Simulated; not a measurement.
# Two states of La2Ni2P2NO

```
La Ni O N P
1.0
     4.25489   -0.10519    0.05176
    -0.10519    4.06723   -0.05492
     0.10362   -0.10994    8.01558
La Ni O N P
2 2 1 1 2
Direct
  0.25619 0.25145 0.13975
  0.76585 0.76148 0.84772
  0.72843 0.27430 0.50445
  0.24858 0.76355 0.52168
  0.75176 0.23883 0.00960
  0.24318 0.74266 0.01202
  0.24355 0.26536 0.61720
  0.73296 0.74456 0.38209
```

Method: PBE, with U_eff = 4.09 eV on Ni d (all-electron-ortho-atomic projectors); PAW, plane waves to 420 eV, 4×5×3 (shifted by 0.5, 0, 0.5 steps) mesh, gaussian occupations (width 0.0669 eV), atoms fixed. The cell carries a charge of +1 e on a uniform background.

State A: no moments (no spin polarisation). State B: N6 down (collinear spin).

Problem. Which state is lower, and how do they differ?

Solution. State B is lower by 4.1 meV an atom at zero smearing. So small a gap isn't resolved on this mesh where a state is a metal.

```json
{"state": "A", "free energy (meV/atom)": "3.8", "largest moment in a small sphere (μB)": "0.00", "net moment (μB/cell)": "0.00", "gap on mesh (eV)": "metal", "pressure (GPa)": "n/a", "largest force (eV/Å)": "1.89"}
{"state": "B", "free energy (meV/atom)": "0.0", "largest moment in a small sphere (μB)": "0.49", "net moment (μB/cell)": "0.82", "gap on mesh (eV)": "metal", "pressure (GPa)": "n/a", "largest force (eV/Å)": "1.72"}
```

Origin: a cell with a point defect, so it need not be a known compound. Caveats: another magnetic order, which this cell may not hold, can open a gap; the k mesh is coarse if the cell is a metal; atoms or cell far from equilibrium; charged cell with a uniform background.

Of two timed runs behind this (inputs of 8 atoms), the shorter took 2.7 min of wall time and the longer 3.8 min, on one thread (processor not recorded). The program was a development build.
